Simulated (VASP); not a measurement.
Runs of VASP 6.6.1 on HfTe2. Symmetry: P-3m1, No. 164, trigonal system. Conventional cell: a = 3.974 Å, b = 3.974 Å, c = 6.760 Å, α = 90.00°, β = 90.00°, γ = 120.00°. Hf (site symmetry -3m) has 6 Te at 2.88 Å as nearest neighbours. Around Te (site symmetry 3m) lie 3 Hf at 2.88 Å. The cell was built by a generator and needn't be a form met in nature.

```tsv
level	k mesh	smearing	exchange at q = 0	grid for exact exchange (PRECFOCK)	screening parameter	mesh quality	gap on the mesh (eV)	pressure (GPa)	largest force (eV/Å)
HSE06	6 × 6 × 2	fermi-dirac 0.02 eV	truncated	Normal	0.2079 1/A	coarse	none	0.0	0.11
PBEsol	6 × 6 × 4	fermi-dirac 0.02 eV	-	-	-	not flagged	none	-1.9	-
PBEsol	6 × 6 × 4	methfessel-paxton 0.05 eV	-	-	-	not flagged	none	-1.9	-
HSE06	6 × 6 × 2	methfessel-paxton 0.2 eV	truncated	Normal	0.2079 1/A	coarse	none	0.1	(a)
```

Alike in all rows: task single point; potentials or basis VASP PAW PBE potentials, release 64 (Hf_pv, Te); no spin polarisation; cell as given; cutoff (eV) 520.

Question: Estimate the missing entries.

Answer: (a) 0.12.

Caveats: some runs use coarse meshes; the PAW data sets were made with another functional, which shifts forces and pressure a little; this functional lacks dispersion, which binds the layers, so the pressure and a relaxed spacing across them are unreliable.

A k mesh can miss the band edges, and the runs leave out spin-orbit coupling on Hf, Te.

A gap of «none» marks a metal or a gap under the smearing width.

Wall time of the runs with 3 atoms in the input: PBEsol single point (2 runs), 18 to 19 s each; HSE06 single point (2 runs), 21 to 30 min each. They ran on one MPI rank of Intel Xeon 6975P-C (Granite Rapids). Launch command: `mpirun -np 1 vasp_std > vasp.out`. The times give a sense of scale, and aren't a controlled comparison. The hosts were shared with other jobs.
